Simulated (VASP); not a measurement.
# ThSi2Rh2 (I4/mmm) in VASP: further runs, part 2 of 2

VASP 6.6.1.

## (3) Single point, r2SCAN

Contents of POSCAR:

```
ThSi2Rh2
1.0
   -2.0398129189      2.0398129189      5.0320407378
    2.0398129189     -2.0398129189      5.0320407378
    2.0398129189      2.0398129189     -5.0320407378
Th Rh Si
1 2 2
Direct
    0.0000000000      0.0000000000      0.0000000000
    0.7500000000      0.2500000000      0.5000000000
    0.2500000000      0.7500000000      0.5000000000
    0.3794428866      0.3794428866      0.0000000000
    0.6205571134      0.6205571134      0.0000000000
```

Contents of INCAR.step1:

```
  PREC = Accurate
  ENCUT = 520
  ISMEAR = 0
  SIGMA = 0.05
  LREAL = F
  LASPH = T
  NELM = 80
  NBANDS = 33
  GGA = PE
  ALGO = Normal
  EDIFF = 1E-4
  LWAVE = T
  LCHARG = F
```

Contents of INCAR.step2:

```
  PREC = Accurate
  ENCUT = 520
  EDIFF = 1E-7
  ISMEAR = 0
  SIGMA = 0.05
  LREAL = F
  LASPH = T
  NELM = 80
  ALGO = Normal
  ISIF = 2
  LWAVE = F
  LCHARG = F
  METAGGA = R2SCAN
  LMIXTAU = T
  NBANDS = 33
  ISTART = 1
```

Contents of KPOINTS:

```
regular mesh
0
Gamma
  4 4 4
```

Potentials or basis: VASP PAW PBE potentials, release 64 (Th, Rh_pv, Si).

Started as:

```console
> cat potpaw_PBE.64/Th/POTCAR potpaw_PBE.64/Rh_pv/POTCAR potpaw_PBE.64/Si/POTCAR > POTCAR
> cp INCAR.step1 INCAR
> mpirun -np 1 vasp_std > vasp.out
> cp INCAR.step2 INCAR
> mpirun -np 1 vasp_std > vasp.out
```

Run time: 14 min. Hardware: 1 thread of AMD EPYC 7R43 (Zen 3), shared host; peak memory 0.36 GiB.

It converged, with:

* Free energy: -144.9799 eV
* Pressure: 3.3 GPa
* Largest force: 0.012 eV/Å
* Band gap on the k mesh: none (metal or under the smearing width)

Forces in eV/Å, atoms in the order of the input:
```
Th   0.000  0.000  0.000
Rh   0.000  0.000  0.000
Rh   0.000  0.000  0.000
Si   0.000  0.000 -0.012
Si   0.000  0.000  0.012
```

Stress tensor (GPa, compression positive):
```
2.68 0.00 0.00
0.00 2.68 0.00
0.00 0.00 4.47
```

Levels at points of the mesh, in eV from the Fermi level:
```tsv
k point	band 23	band 24	band 25	band 26	band 27	band 28
(0.00, 0.00, 0.00)	-1.27	-1.27	-1.15	0.04	0.84	0.84
(0.50, 0.00, 0.00)	-2.56	-1.81	-0.51	1.10	1.95	2.11
(0.50, 0.50, 0.00)	-1.96	-1.96	-0.76	0.72	0.80	2.04
(0.50, 0.50, 0.50)	-0.38	-0.24	0.04	1.29	1.90	2.28
```

Caveat: the k mesh is coarse (spacing up to 0.54 Å⁻¹), so the values aren't converged; the PAW data sets were made with another functional, which shifts forces and pressure a little; spin-orbit coupling is left out, which moves the levels of the heavy elements.

## (4) Single point, PBE

Contents of INCAR:

```
SYSTEM = ThSi2Rh2
PREC = Accurate ; ENCUT = 520
EDIFF = 1E-6 ; ISMEAR = 0
SIGMA = 0.05 ; LREAL = .FALSE.
LASPH = .TRUE. ; NELM = 100
ALGO = Normal ; ISIF = 2
LWAVE = .FALSE. ; LCHARG = .FALSE.
GGA = PE ; NBANDS = 33
```

Contents of KPOINTS:

```
regular mesh
0
G
  8 8 8
  0 0 0
```

POSCAR is that of step 3.

Started as:

```console
> cat potpaw_PBE.64/Th/POTCAR potpaw_PBE.64/Rh_pv/POTCAR potpaw_PBE.64/Si/POTCAR > POTCAR
> mpirun -np 1 vasp_std > vasp.out
```

Run time: 11 min. Hardware: 1 thread of AMD EPYC 7R43 (Zen 3), shared host; peak memory 0.4 GiB.

It converged, with:

```
Free energy            : -38.2522 eV
Pressure               : 5.1 GPa
Largest force          : 0.022 eV/Å
Band gap on the k mesh : none (metal or under the smearing width)
```

Forces on the atoms (eV/Å):
```
Th   0.000  0.000  0.000
Rh   0.000  0.000  0.000
Rh   0.000  0.000  0.000
Si   0.000  0.000  0.022
Si   0.000  0.000 -0.022
```

Stress tensor (GPa, compression positive):
```
5.18 0.00 0.00
0.00 5.18 0.00
0.00 0.00 5.02
```

Levels at points of the mesh, in eV from the Fermi level:
| k point | band 22 | band 23 | band 24 | band 25 | band 26 | band 27 | band 28 | band 29 |
| --- | --- | --- | --- | --- | --- | --- | --- | --- |
| (0.00, 0.00, 0.00) | -1.49 | -1.33 | -1.33 | -1.21 | -0.08 | 0.65 | 0.65 | 2.34 |
| (0.50, 0.00, 0.00) | -2.74 | -2.53 | -1.84 | -0.62 | 0.91 | 1.66 | 1.79 | 2.09 |
| (0.50, 0.50, 0.00) | -1.97 | -1.93 | -1.92 | -0.76 | 0.57 | 0.63 | 1.72 | 2.00 |
| (0.50, 0.50, 0.50) | -0.43 | -0.43 | -0.43 | -0.08 | 1.02 | 1.61 | 1.96 | 1.96 |

Caveat: spin-orbit coupling is left out, which moves the levels of the heavy elements.

## (5) Relaxation of shape and atoms at fixed volume, PBE

Contents of INCAR:

```
PREC = Accurate
ENCUT = 600
EDIFF = 1E-6
ISMEAR = 0
SIGMA = 0.05
LREAL = False
LASPH = True
NELM = 60
ALGO = Normal
ISIF = 4
LWAVE = False
LCHARG = False
GGA = PE
IBRION = 2
NSW = 60
EDIFFG = -0.015
```

Contents of KPOINTS:

```
regular mesh
0
Gamma
  8 8 8
```

Contents of POSCAR:

```
ThSi2Rh2
1.0
   -1.9995863984      1.9995863984      5.2365406175
    1.9995863984     -1.9995863984      5.2365406175
    1.9995863984      1.9995863984     -5.2365406175
Th Rh Si
1 2 2
Direct
    0.0000000000      0.0000000000      0.0000000000
    0.7500000000      0.2500000000      0.5000000000
    0.2500000000      0.7500000000      0.5000000000
    0.3740000000      0.3740000000      0.0000000000
    0.6260000000      0.6260000000      0.0000000000
```

Potentials or basis: VASP PAW PBE potentials, release 64 (Th, Rh_pv, Si).

Started as:

```console
> cat potpaw_PBE.64/Th/POTCAR potpaw_PBE.64/Rh_pv/POTCAR potpaw_PBE.64/Si/POTCAR > POTCAR
> mpirun -np 1 vasp_std > vasp.out
```

OUTCAR:

```text
PREC = Accurate
   ENCUT = 600
   EDIFF = 1E-6
   ISMEAR = 0
   LREAL = False
   LASPH = True
   NELM = 60
   ISIF = 4
   GGA = PE
   IBRION = 2
   NSW = 60
   EDIFFG = -0.015

 ion  position               nearest neighbor table
   1  0.000  0.000  0.000-   5 3.12   5 3.12   5 3.12   4 3.12   5 3.12   4 3.12   4 3.12   4 3.12
                             2 3.29   3 3.29   2 3.29   3 3.29   2 3.29   2 3.29   3 3.29   3 3.29
   2  0.750  0.250  0.500-   4 2.38   5 2.38   4 2.38   5 2.38   3 2.83   3 2.83   3 2.83   3 2.83
                             1 3.29   1 3.29   1 3.29   1 3.29
   3  0.250  0.750  0.500-   4 2.38   5 2.38   4 2.38   5 2.38   2 2.83   2 2.83   2 2.83   2 2.83
                             1 3.29   1 3.29   1 3.29   1 3.29
   4  0.374  0.374  0.000-   2 2.38   3 2.38   3 2.38   2 2.38   5 2.64   1 3.12   1 3.12   1 3.12
                             1 3.12
   5  0.626  0.626  0.000-   3 2.38   2 2.38   2 2.38   3 2.38   4 2.64   1 3.12   1 3.12   1 3.12
                             1 3.12

[... 360 lines left out ...]

 val. band max:       10.3541819557   @ k =  -0.3750  -0.3750   0.2500
 cond. band min:      10.3556192765   @ k =  -0.3750   0.5000   0.3750
 fundamental gap:      0.0014373208
 Fermi energy:        10.3556010433

 k-point     1 :       0.0000    0.0000    0.0000
  band No.  band energies     occupation
      1     -36.4901      2.00000
      2     -36.4901      2.00000
      3     -36.3480      2.00000
      4     -36.3135      2.00000
      5     -36.3135      2.00000
      6     -36.3065      2.00000
[... 781 lines left out ...]
     29      12.5865      0.00000
     30      12.7679      0.00000

 [... further k-points ...]

------------------------ aborting loop because EDIFF is reached ----------------------------------------

  FORCE on cell =-STRESS in cart. coord.  units (eV):
  Direction    XX          YY          ZZ          XY          YZ          ZX
  --------------------------------------------------------------------------------------
  -------------------------------------------------------------------------------------
  Total        2.6019537      2.6019537      2.6610658      0.0000000     -0.0000000      0.0000000
  in kB       49.7766111     49.7766111     50.9074549      0.0000000     -0.0000000      0.0000000
  external PRESSURE =      50.1535590 kB  Pullay stress =       0.0000000 kB
[... 20 lines left out ...]
  FREE ENERGIE OF THE ION-ELECTRON SYSTEM (eV)
  ---------------------------------------------------
  free  energy   TOTEN  =       -38.2521909225 eV

  energy  without entropy=      -38.2481156193  energy(sigma->0) =      -38.25015327

 reached required accuracy - stopping structural energy minimisation
```

Run time: 30 min. Hardware: 1 thread of AMD EPYC 7R43 (Zen 3), shared host; peak memory 0.43 GiB.

Results:

| Property | Result |
| --- | --- |
| Free energy | -38.2522 eV |
| Energy gained by relaxing | 28.7 meV/atom |
| Ionic steps | 5 |
| Pressure after relaxing | 5.0 GPa |
| Largest force after relaxing | 0.006 eV/Å |
| Band gap on the k mesh | none (metal or under the smearing width) |

Forces on the atoms (eV/Å):
```
Th   0.000  0.000  0.000
Rh   0.000  0.000  0.000
Rh   0.000  0.000  0.000
Si   0.000  0.000 -0.006
Si   0.000  0.000  0.006
```

Stress tensor (GPa, compression positive):
```
4.98 0.00 0.00
0.00 4.98 0.00
0.00 0.00 5.09
```

Step by step:
```tsv
step	energy change (eV)	largest force (eV/Å)	pressure (GPa)	volume (Å³)
1	0.0000	0.7396	7.03	83.75
2	-0.1261	0.3786	5.60	83.75
3	-0.1430	0.0695	5.12	83.75
4	-0.1431	0.0920	5.12	83.75
5	-0.1437	0.0061	5.02	83.75
```

Final structure:
```
Th Rh Si
1.0
    -2.04082    2.04082    5.02706
     2.04082   -2.04082    5.02706
     2.04082    2.04082   -5.02706
Th Rh Si
1 2 2
Direct
  0.00000 0.00000 0.00000
  0.75000 0.25000 0.50000
  0.25000 0.75000 0.50000
  0.37958 0.37958 0.00000
  0.62042 0.62042 0.00000
```

Levels at points of the mesh, in eV from the Fermi level:
```
           k point  band 23  band 24  band 25  band 26  band 27  band 28
(0.00, 0.00, 0.00)    -1.33    -1.33    -1.21    -0.09     0.64     0.64
(0.50, 0.00, 0.00)    -2.53    -1.84    -0.62     0.91     1.66     1.79
(0.50, 0.50, 0.00)    -1.94    -1.92    -0.76     0.56     0.63     1.73
(0.50, 0.50, 0.50)    -0.44    -0.42    -0.09     1.03     1.61     1.96
```

Caveat: spin-orbit coupling is left out, which moves the levels of the heavy elements.

## (6) Summary

```tsv
task	level	cell	k mesh	cutoff (eV)	mesh quality	gap on the mesh (eV)	pressure (GPa)	largest force (eV/Å)
single point	PBE	as given	8 × 8 × 8	520	not flagged	none	5.1	0.02
single point	r2SCAN	as given	4 × 4 × 4	520	coarse	none	3.3	0.01
relaxation of shape and atoms at fixed volume	PBE	relaxed at fixed volume	8 × 8 × 8	600	not flagged	none	5.0	0.01
```

Alike in all rows: potentials or basis VASP PAW PBE potentials, release 64 (Th, Rh_pv, Si); no spin polarisation; smearing gaussian 0.05 eV.

Caveats: some runs use coarse meshes; spin-orbit coupling is left out, which moves the levels of the heavy elements; the PAW data sets were made with another functional, which shifts forces and pressure a little (some runs).

Total energies depend on the potentials used, so only differences within one code and one set of settings carry meaning.
